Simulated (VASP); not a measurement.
# Input and output of a VASP r²SCAN single-point calculation on BaF2 (strained fluorite)

INCAR

```
METAGGA = R2SCAN
ENCUT = 520
LREAL = .FALSE.
IBRION = -1
SIGMA = 0.01
LELF = .TRUE.
NSW = 0
LWAVE = .FALSE.
LASPH = .TRUE.
ISMEAR = 0
ISIF = 2
ALGO = Normal
PREC = Accurate
EDIFF = 1E-7
LCHARG = .TRUE.
NELM = 120
NBANDS = 19
```

KPOINTS

```
KPOINTS created by Atomic Simulation Environment
0
Gamma
8 8 8
0 0 0
```

KPOINTS_OPT

```
special points
7
Reciprocal
0.0000000000 0.0000000000 0.0000000000 1
0.5000000000 0.0000000000 0.5000000000 1
0.6250000000 0.2500000000 0.6250000000 1
0.3750000000 0.3750000000 0.7500000000 1
0.5000000000 0.5000000000 0.5000000000 1
0.5000000000 0.2500000000 0.7500000000 1
0.2291670000 0.2291670000 0.4583330000 1
```

POSCAR

```
Ba F
 1.0000000000000000
     0.0000000000000000    3.1126495906999998    3.0829897901000001
     3.1126495906999998    0.0000000000000000    3.0829897901000001
     3.1126495906999998    3.1126495906999998    0.0000000000000000
 Ba  F
   1   2
Cartesian
  0.0000000000000000  0.0000000000000000  0.0000000000000000
  1.5563247953499999  1.5563247953499999  1.5414948950500000
  4.6689743860499995  4.6689743860499995  4.6244846851499997
```

VASP ran with the recommended PBE PAW datasets (24 valence electrons in the cell).

Command

```
mpirun -np 1 vasp_std
```

OSZICAR

```
N       E                     dE             d eps       ncg     rms          rms(c)
DAV:   1     0.117271672010E+03    0.11727E+03   -0.13331E+04  2242   0.121E+03
DAV:   2    -0.466524029370E+02   -0.16392E+03   -0.15813E+03  2825   0.273E+02
DAV:   3    -0.541165966298E+02   -0.74642E+01   -0.74336E+01  2984   0.582E+01
DAV:   4    -0.542039035462E+02   -0.87307E-01   -0.87168E-01  2793   0.608E+00
DAV:   5    -0.542060125036E+02   -0.21090E-02   -0.21088E-02  2680   0.671E-01    0.785E+00
DAV:   6    -0.449951931853E+02    0.92108E+01   -0.34755E+00  2537   0.167E+01    0.330E+00
DAV:   7    -0.450464109260E+02   -0.51218E-01   -0.12472E+00  2601   0.806E+00    0.249E+00
DAV:   8    -0.452857696450E+02   -0.23936E+00   -0.16580E+00  2272   0.975E+00    0.339E+00
DAV:   9    -0.450678184576E+02    0.21795E+00   -0.66687E-01  2350   0.580E+00    0.596E-01
DAV:  10    -0.450612267635E+02    0.65917E-02   -0.68956E-02  2454   0.196E+00    0.256E-01
DAV:  11    -0.450612319741E+02   -0.52107E-05   -0.30927E-03  2314   0.420E-01    0.114E-01
DAV:  12    -0.450613180689E+02   -0.86095E-04   -0.19335E-04  2418   0.120E-01    0.563E-02
DAV:  13    -0.450612882061E+02    0.29863E-04   -0.22140E-04  2572   0.104E-01    0.165E-02
DAV:  14    -0.450612871516E+02    0.10545E-05   -0.53591E-06  2429   0.183E-02    0.651E-03
DAV:  15    -0.450612866098E+02    0.54174E-06   -0.21009E-06  2600   0.106E-02    0.119E-03
DAV:  16    -0.450612865687E+02    0.41186E-07   -0.96548E-08  1854   0.253E-03
   1 F= -.45061287E+02 E0= -.45061287E+02  d E =-.765746E-50
       N       E                     dE             ncg
DAV:   1     0.211324699180E+04   -0.54943E+04      266
DAV:   2     0.971498693235E+03   -0.11417E+04      347
DAV:   3     0.919976341178E+03   -0.51522E+02      353
DAV:   4     0.919291544956E+03   -0.68480E+00      320
DAV:   5     0.919272998534E+03   -0.18546E-01      334
DAV:   6     0.919272194381E+03   -0.80415E-03      355
DAV:   7     0.919272159868E+03   -0.34514E-04      336
DAV:   8     0.919272158023E+03   -0.18448E-05      291
DAV:   9     0.919272157917E+03   -0.10621E-06      209
DAV:  10     0.919272157916E+03   -0.81945E-09      184
```

From OUTCAR

```
k-points           NKPTS =     59   k-points in BZ     NKDIM =     59   number of bands    NBANDS=     19

   NELECT =      24.0000    total number of electrons

   dimension x,y,z NGX =    36 NGY =   36 NGZ =   36
   dimension x,y,z NGXF=    72 NGYF=   72 NGZF=   72

  energy-cutoff  :      520.00
  volume of cell :       59.74
      direct lattice vectors                 reciprocal lattice vectors
     0.000000000  3.112649591  3.082989790    -0.160634850  0.160634850  0.162180232
     3.112649591  0.000000000  3.082989790     0.160634850 -0.160634850  0.162180232
     3.112649591  3.112649591  0.000000000     0.160634850  0.160634850 -0.162180232

 k-points in reciprocal lattice and weights: KPOINTS created by Atomic Simulation Env
   0.00000000  0.00000000  0.00000000       0.002
   0.12500000  0.00000000  0.00000000       0.016
   0.25000000  0.00000000  0.00000000       0.016
   0.37500000  0.00000000  0.00000000       0.016
   0.50000000  0.00000000  0.00000000       0.008
   0.12500000  0.12500000  0.00000000       0.004
   0.25000000  0.12500000  0.00000000       0.016
   0.37500000  0.12500000  0.00000000       0.016
   ...

 E-fermi :  -2.4879

 k-point     1 :       0.0000    0.0000    0.0000
  band No.  band energies     occupation
      1     -26.2490      2.00000
      2     -22.6827      2.00000
      3     -22.5538      2.00000
      4     -10.6007      2.00000
      5     -10.6006      2.00000
      6     -10.6006      2.00000
      7      -4.0759      2.00000
      8      -4.0655      2.00000
      9      -4.0655      2.00000
     10      -2.6890      2.00000
     11      -2.6890      2.00000
     12      -2.6601      2.00000
     13       4.7171      0.00000
     14       7.2414      0.00000
     15       7.3347      0.00000
     16       9.6110      0.00000
     17       9.6110      0.00000
     18       9.7024      0.00000
     19      13.5228      0.00000

 k-point     2 :       0.1250    0.0000    0.0000
  band No.  band energies     occupation
      1     -26.2142      2.00000
      2     -22.6961      2.00000
      3     -22.5955      2.00000
      4     -10.6301      2.00000
      5     -10.6257      2.00000
      6     -10.6240      2.00000
      7      -4.0066      2.00000
      8      -4.0011      2.00000
      9      -3.9071      2.00000
     10      -2.7859      2.00000
     11      -2.7083      2.00000
     12      -2.6903      2.00000
     13       5.0609      0.00000
     14       7.2306      0.00000
     15       7.3101      0.00000
     16       9.4420      0.00000
     17       9.6279      0.00000
     18       9.6915      0.00000
     19      12.8556      0.00000

 k-point     3 :       0.2500    0.0000    0.0000
  band No.  band energies     occupation
      1     -26.1263      2.00000
      2     -22.7527      2.00000
      3     -22.6789      2.00000
      4     -10.6950      2.00000
      5     -10.6847      2.00000
      6     -10.6785      2.00000
      7      -3.8539      2.00000
      8      -3.8531      2.00000
      9      -3.5167      2.00000
     10      -3.0010      2.00000
     11      -2.7446      2.00000
     12      -2.7363      2.00000
     13       5.8539      0.00000
     14       7.2185      0.00000
     15       7.2678      0.00000
     16       8.9846      0.00000
     17       9.6887      0.00000
     18       9.7306      0.00000
     19      11.8778      0.00000

 k-point     4 :       0.3750    0.0000    0.0000
  band No.  band energies     occupation
      1     -26.0319      2.00000
      2     -22.8579      2.00000
      3     -22.7201      2.00000
      4     -10.7525      2.00000
      5     -10.7415      2.00000
      6     -10.7302      2.00000
      7      -3.7243      2.00000
      8      -3.7138      2.00000
      9      -3.1954      2.00000
     10      -3.1033      2.00000
     11      -2.7638      2.00000
     12      -2.7602      2.00000
     13       6.6496      0.00000
     14       7.2233      0.00000
     15       7.2458      0.00000
     16       8.2674      0.00000
     17       9.7852      0.00000
     18       9.7995      0.00000
     19      11.8393      0.00000

 k-point     5 :       0.5000    0.0000    0.0000
  band No.  band energies     occupation
      1     -25.9906      2.00000
      2     -22.9085      2.00000
      3     -22.7322      2.00000
      4     -10.7746      2.00000
      5     -10.7645      2.00000
      6     -10.7506      2.00000
      7      -3.6779      2.00000
      8      -3.6624      2.00000
      9      -3.2472      2.00000
     10      -2.9494      2.00000
     11      -2.7678      2.00000
     12      -2.7585      2.00000
     13       7.2296      0.00000
     14       7.2365      0.00000
     15       7.3230      0.00000
     16       7.5004      0.00000
     17       9.8382      0.00000
     18       9.8395      0.00000
     19      12.2968      0.00000

 k-point     6 :       0.1250    0.1250    0.0000
  band No.  band energies     occupation
      1     -26.2023      2.00000
      2     -22.7003      2.00000
      3     -22.6101      2.00000
      4     -10.6635      2.00000
      5     -10.6635      2.00000
      6     -10.5826      2.00000
      7      -3.9541      2.00000
      8      -3.9541      2.00000
      9      -3.8993      2.00000
     10      -2.9090      2.00000
     11      -2.6653      2.00000
     12      -2.6653      2.00000
     13       5.1796      0.00000
     14       7.1262      0.00000
     15       7.4119      0.00000
     16       9.3564      0.00000
     17       9.6768      0.00000
     18       9.6768      0.00000
     19      13.5522      0.00000

 k-point     7 :       0.2500    0.1250    0.0000
  band No.  band energies     occupation
      1     -26.1314      2.00000
      2     -22.7342      2.00000
      3     -22.6884      2.00000
      4     -10.7307      2.00000
      5     -10.7301      2.00000
      6     -10.5953      2.00000
      7      -3.8197      2.00000
      8      -3.8126      2.00000
      9      -3.5916      2.00000
     10      -3.1459      2.00000
     11      -2.6895      2.00000
     12      -2.6673      2.00000
     13       5.7517      0.00000
     14       7.0618      0.00000
     15       7.5269      0.00000
     16       8.9470      0.00000
     17       9.7437      0.00000
     18       9.7630      0.00000
     19      12.4998      0.00000

 k-point     8 :       0.3750    0.1250    0.0000
  band No.  band energies     occupation
      1     -26.0378      2.00000
      2     -22.8276      2.00000
      3     -22.7403      2.00000
      4     -10.7869      2.00000
      5     -10.7833      2.00000
      6     -10.6544      2.00000
      7      -3.6683      2.00000
      8      -3.6570      2.00000
      9      -3.3262      2.00000
     10      -3.1917      2.00000
     11      -2.7381      2.00000
     12      -2.7011      2.00000
     13       6.1704      0.00000
     14       7.3329      0.00000
     15       7.5119      0.00000
     16       8.5302      0.00000
     17       9.8314      0.00000
     18       9.8670      0.00000
     19      11.9530      0.00000

 k-point     9 :       0.5000    0.1250    0.0000
  band No.  band energies     occupation
      1     -25.9773      2.00000
      2     -22.9000      2.00000
      3     -22.7603      2.00000
      4     -10.8010      2.00000
      5     -10.7961      2.00000
      6     -10.7228      2.00000
      7      -3.5916      2.00000
      8      -3.5767      2.00000
      9      -3.3839      2.00000
     10      -2.9447      2.00000
     11      -2.7609      2.00000
     12      -2.7309      2.00000
     13       6.3462      0.00000
     14       7.3910      0.00000
     15       7.4897      0.00000
     16       8.3321      0.00000
     17       9.8812      0.00000
     18       9.9211      0.00000
     19      12.2371      0.00000

 k-point    10 :      -0.3750    0.1250    0.0000
  band No.  band energies     occupation
      1     -25.9916      2.00000
      2     -22.8823      2.00000
      3     -22.7574      2.00000
      4     -10.7712      2.00000
      5     -10.7659      2.00000
      6     -10.7575      2.00000
      7      -3.6123      2.00000
      8      -3.5982      2.00000
      9      -3.3471      2.00000
     10      -3.0001      2.00000
     11      -2.8299      2.00000
     12      -2.6686      2.00000
     13       6.3635      0.00000
     14       7.2281      0.00000
     15       7.5008      0.00000
     16       8.4256      0.00000
     17       9.7736      0.00000
     18      10.0166      0.00000
     19      12.1197      0.00000

 ...

  Total        0.1914129      0.1914129      0.3625088      0.0000000      0.0000000      0.0000000
  in kB        5.1335677      5.1335677      9.7222451      0.0000000      0.0000000      0.0000000
  external PRESSURE =       6.6631268 kB  Pullay stress =       0.0000000 kB

 POSITION                                       TOTAL-FORCE (eV/Angst)
 -----------------------------------------------------------------------------------
      0.00000      0.00000      0.00000         0.000000     -0.000000     -0.000000
      1.55632      1.55632      1.54149        -0.000000     -0.000000      0.000000
      4.66897      4.66897      4.62448         0.000000      0.000000     -0.000000
 -----------------------------------------------------------------------------------
    total drift:                                0.000000      0.000000      0.000000

  FREE ENERGIE OF THE ION-ELECTRON SYSTEM (eV)
  ---------------------------------------------------
  free  energy   TOTEN  =       -45.0612865687 eV

  energy  without entropy=      -45.0612865687  energy(sigma->0) =      -45.06128657
```

| Property | Result |
| --- | --- |
| gap between bands v and c | 7.30 eV |
| least direct gap | 7.38 eV |
| pressure | 0.7 GPa |

Band v is the last that the valence electrons fill when counted band by band, and c is the next.

The run took about 3.3 min on one core of a shared host (Intel Xeon Platinum 8488C) and held 0.27 GiB at most.
